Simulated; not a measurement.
# Calculated with an electronic-structure code: K, settings compared

The command:

```bash
dft run input.yaml --threads 1 --pin off --max-ram 2560MiB --backend cpu --events-out ev --progress --plain --runs-dir out
```

input.yaml:

```yaml
crystal:
  lattice:
    - [-2.67237031, 2.67236042, 5.34470896]
    - [2.67232677, -2.67231886, 5.34466641]
    - [2.67233964, 2.67233073, 0.0]
  atoms:
    - { symbol: K, position: [0.048198, 0.005753, 0.964045] }
    - { symbol: K, position: [0.042044, 0.465559, 0.58579] }
    - { symbol: K, position: [0.549543, 0.990474, 0.536189] }
    - { symbol: K, position: [0.558192, 0.521606, 0.047689] }
kpoints:
  mp_grid: { grid: [3, 3, 5], shift: [0.0, 0.0, 0.5] }
magnetization:
  spin_polarized: false
scf:
  occupations: { method: fermi_dirac }
hamiltonian:
  pseudopotentials: { kind: paw }
  xc: r2scan
basis:
  ecutwfc: 500
output:
  forces: true
  stress: true
  eigenvalues: true
  write_density: true
  write_potential: true
  elf: true
  volumetric_format: npy
```

Origin of the cell: a known structure type with other elements, at an estimated volume, so it need not be a known compound.

The smearing width isn't typed, so it takes its default of 0.1 eV.

Output of this run (shortened):

```
Pseudopotentials: kind: paw
Pseudopotential: K, paw, valence charge 9, recommended cutoff 500 eV (meta_gga), K.paw
Functional definition: r2SCAN
  exchange = r2scan_x(k0 = k0, k1 = k1, a1 = a1)
  correlation = r2scan_c
Crystal: 4 atoms, lattice volume = 152.674 Å³
Basis set: ecut = 500 eV, 3879 PW (Γ), exchange–correlation on 192×192×120 points (64 copies of the dense FFT grid, shifted against one another)
Bands: 22, of which v1, the nominal top of the filled ones, is band 18 counted from 1 (17 counted from 0)
Symmetry: 1 space group operations
Space group: P1 (ITA 1), of the structure as read, at distance tolerance 5.3e-5 Å
k-points: 23 of 45 (time reversal used)
[… 3 lines left out …]
Initial density: superposition of atomic densities (neutral atoms: chi_scale 0, normalization atom), corrected by the library's trained network
Functional: x = r2scan, c = r2scan; τ floored in thin density (d = 2e-4 eV/Å³)
SCF iter   1: F=—  HF=-6167.416136 eV  Δρ=3.12e-3  dr2=8.49e-3  dr2_τ=2.37e-3
SCF iter   2: F=—  HF=-6167.451635 eV  Δρ=1.81e-3  dr2=4.95e-3  dr2_τ=1.41e-4
SCF iter   3: F=—  HF=-6167.451609 eV  Δρ=4.09e-4  dr2=7.14e-4  dr2_τ=1.34e-5
SCF iter   4: F=—  HF=-6167.452077 eV  Δρ=1.88e-4  dr2=1.49e-4  dr2_τ=2.27e-6
SCF iter   5: F=—  HF=-6167.452048 eV  Δρ=4.90e-5  dr2=9.18e-6  dr2_τ=2.53e-7
SCF iter   6: F=—  HF=-6167.452056 eV  Δρ=1.48e-5  dr2=6.87e-7  dr2_τ=2.19e-8
SCF iter   7: F=-6167.452057 eV  HF=-6167.452057 eV  Δρ=4.11e-6  dr2=4.84e-8  dr2_τ=2.52e-9
SCF 1 converged in 7 iterations: F = -6167.452057 eV  dr2 = 4.84e-8
SCF converged after 7 iterations
Free energy (F): -6167.452057 eV
Harris-Foulkes:  -6167.452057 eV  (|F-HF|=2.39e-8)
Internal energy: -6167.350200 eV  (E = F + TS)
E sigma→0 (E₀):  -6167.401129 eV
Entropy (-TS):   -0.101857 eV (-25.464 meV/atom)
Fermi energy:    5.764861 eV
--- Per-component energies (eV) ---
  E_band       = -461.453403
  E_kinetic    = 1018.966580
  E_local      = -2390.172662  (includes V_loc(G=0)·N_el)
  E_nonlocal   = 54.123344
  E_hartree    = 827.906550
  E_xc         = -533.555418
  E_vxc        = -741.303026  (∫ρ·V_xc dr)
  E_paw        = -3152.833657  (= ΣΔE_a)
  E_vpaw       = -102.424110  (= ΣTr[D̂ρ^β])
  E_aug_tail   = -0.000008  (compensation charges beyond the density's cutoff)
  E_vtau       = 43.545301  (kinetic-family band-sum trace: ∫τ·v_τ [+ j·A + Jᵃ·Aᵃ] dr)
  E_ewald      = -1991.000188
  E_core_change = -0.784740  (= ΣΔE_core)
  E_smearing   = -0.101857  (= −TS)
  Σ components = -6167.452057   (vs F -6167.452057, Δ=0.00e0)
--- Forces (eV/Å), atoms counted from 1 ---
  atom   1  K     -0.085344     0.142929    -0.388592
  atom   2  K     -0.032013    -0.024070     0.515104
  atom   3  K      0.040697    -0.055904     0.306922
  atom   4  K      0.076660    -0.062957    -0.433434
  max |Σ_I F_I| component: 1.37e-6 eV/Å
--- Stress (GPa, compression-positive) ---
        8.674156      -0.032495       0.021525
       -0.032495       8.718052      -0.025417
        0.021525      -0.025417       8.018463
  P = ⅓ Tr σ = 8.4702 GPa (84.702 kbar)
```

The same input was run again with these changes:

1. `scf.convergence.dr2_threshold` default → 0.0001; `basis.ecutrho_ratio` default → 12
2. `basis.ecutrho_ratio` default → 9; `hamiltonian.xc` r2scan → cam_b3lyp
3. `scf.initial_density.chi_scale` default → 0.1; `hamiltonian.xc` r2scan → lda; `scf.lower_state_search` default → light

| run | end | SCF iterations | P (GPa) | max force component (eV/Å) | moment (μB) | ΔE(σ→0) (meV/atom) |
| --- | --- | --- | --- | --- | --- | --- |
| base | converged | 7 | 8.47 | 0.515 | – | 0 |
| 1 | converged | 6 | 8.47 | 0.515 | – | 0.00 |
| 2 | cut by time | 18 | – | – | – | – |
| 3 | converged | 7 | 6.29 | 0.511 | – | – |

Energies are compared only where functional, datasets, charge and starting cell are the same.

Caveats of the base run: the k mesh is coarse if the cell is a metal.

Run 1: the SCF threshold is loose for forces.

The base run took 23 s on 1 thread of Arm Neoverse V2, on a shared host, peak memory 0.59 GiB, from the program's own first density.
